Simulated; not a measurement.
## Settings compared: LiP

Input:

```yaml
crystal:
  lattice:
    - [0.0, 2.201178, 2.201178]
    - [2.201178, 0.0, 2.201178]
    - [2.201178, 2.201178, 0.0]
  atoms:
    - { symbol: Li, position: [0.0, 0.0, 0.0] }
    - { symbol: P, position: [0.5, 0.5, 0.5] }
  symmetry: { tolerance: 0.0003 }
kpoints:
  mp_grid: { grid: [7, 7, 7], shift: [0, 0, 0] }
magnetization:
  spin_polarized: false
scf:
  occupations: { method: fermi_dirac }
hamiltonian:
  pseudopotentials: { kind: paw }
  xc: r2scan
basis:
  ecutwfc: 500
output:
  forces: true
  stress: true
  eigenvalues: true
  write_density: true
  write_potential: true
  elf: true
  volumetric_format: npy
```

Launch command:

```bash
dft run input.yaml --threads 1 --pin off --max-ram 2560MiB --backend cpu --events-out ev --progress --plain --runs-dir out
```

Origin of the cell: a known structure type with other elements, at an estimated volume, so it need not be a known compound.

The smearing width isn't typed, so it takes its default of 0.1 eV.

Output of this run (shortened):

```
SCF iter   1: F=—  HF=-962.938312 eV  Δρ=3.23e-3  dr2=1.10e-3  dr2_τ=1.09e-2
SCF iter   2: F=—  HF=-962.991164 eV  Δρ=1.75e-3  dr2=2.68e-4  dr2_τ=4.07e-5  defer=3
SCF iter   3: F=—  HF=-962.991637 eV  Δρ=6.37e-4  dr2=3.67e-5  dr2_τ=6.22e-6  defer=3
SCF iter   4: F=—  HF=-962.991702 eV  Δρ=4.63e-5  dr2=2.21e-7  dr2_τ=9.80e-9  defer=3
SCF iter   5: F=-962.991703 eV  HF=-962.991703 eV  Δρ=6.62e-6  dr2=1.01e-8  dr2_τ=4.09e-10  defer=3
SCF iter   6: F=-962.991703 eV  HF=-962.991703 eV  Δρ=2.71e-6  dr2=1.56e-9  dr2_τ=4.66e-11
SCF 1 converged in 6 iterations: F = -962.991703 eV  dr2 = 1.56e-9
SCF converged after 6 iterations
Free energy (F): -962.991703 eV
Harris-Foulkes:  -962.991703 eV  (|F-HF|=2.82e-9)
Internal energy: -962.955244 eV  (E = F + TS)
E sigma→0 (E₀):  -962.973473 eV
Entropy (-TS):   -0.036459 eV (-18.229 meV/atom)
Fermi energy:    8.872660 eV
--- Per-component energies (eV) ---
  E_band       = -54.629209
  E_kinetic    = 98.251966
  E_local      = -119.998499  (includes V_loc(G=0)·N_el)
  E_nonlocal   = 1.896446
  E_hartree    = 34.087147
  E_xc         = -70.636833
  E_vxc        = -82.816793  (∫ρ·V_xc dr)
  E_paw        = -598.056233  (= ΣΔE_a)
  E_vpaw       = -24.190920  (= ΣTr[D̂ρ^β])
  E_aug_tail   = -0.000100  (compensation charges beyond the density's cutoff)
  E_vtau       = 4.054512  (kinetic-family band-sum trace: ∫τ·v_τ [+ j·A + Jᵃ·Aᵃ] dr)
  E_ewald      = -308.408296
  E_core_change = -0.090842  (= ΣΔE_core)
  E_smearing   = -0.036459  (= −TS)
  Σ components = -962.991703   (vs F -962.991703, Δ=0.00e0)
--- Forces (eV/Å), atoms counted from 1 ---
  atom   1  Li    -0.000000    -0.000000    -0.000000
  atom   2  P      0.000000    -0.000000    -0.000000
  max |Σ_I F_I| component: 0.0 eV/Å
--- Stress (GPa, compression-positive) ---
       36.543895      -0.000000       0.000000
       -0.000000      36.543895      -0.000000
        0.000000      -0.000000      36.543895
  P = ⅓ Tr σ = 36.5439 GPa (365.439 kbar)
```

The same input was run again with these changes:

1. `magnetization` { spin_polarized: false } → { spin_polarized: true } (starts: ferro); typed moments: Li1 2, P2 1
2. `magnetization` { spin_polarized: false } → { spin_polarized: true } (starts: ferro); `scf.occupations.method` fermi_dirac → cold; `scf.occupations.width` default → 0.2; typed moments: Li1 3, P2 1
3. `scf.mixing.algorithm` default → anderson; `scf.mixing.beta` default → 0.7; `scf.mixing.ndim` default → 8; `scf.eigensolver.kind` default → davidson
4. `hamiltonian.dispersion` default → d4; `basis.ecutrho_ratio` default → 8

| run | end | SCF iterations | P (GPa) | max force component (eV/Å) | moment (μB) | ΔE(σ→0) (meV/atom) |
| --- | --- | --- | --- | --- | --- | --- |
| base | converged | 6 | 36.54 | 0.000 | – | 0 |
| 1 | converged | 18 | 36.54 | 0.000 | 0.00 | 0.00 |
| 2 | converged | 19 | 36.59 | 0.000 | 0.00 | 0.27 |
| 3 | converged | 5 | 36.54 | 0.000 | – | 0.00 |
| 4 | converged | 6 | 35.19 | 0.000 | – | – |

Energies are compared only where functional, datasets, charge and starting cell are the same.

Caveats of the base run: the given cell is far from equilibrium, with atoms too close or a volume far off; the k mesh is coarse if the cell is a metal.

Run 1: a starting moment was lost.
Run 2: a starting moment was lost; wide smearing.

The base run took 0.85 s of wall time on 1 CPU thread(s) of a shared host, from the program's own first density.
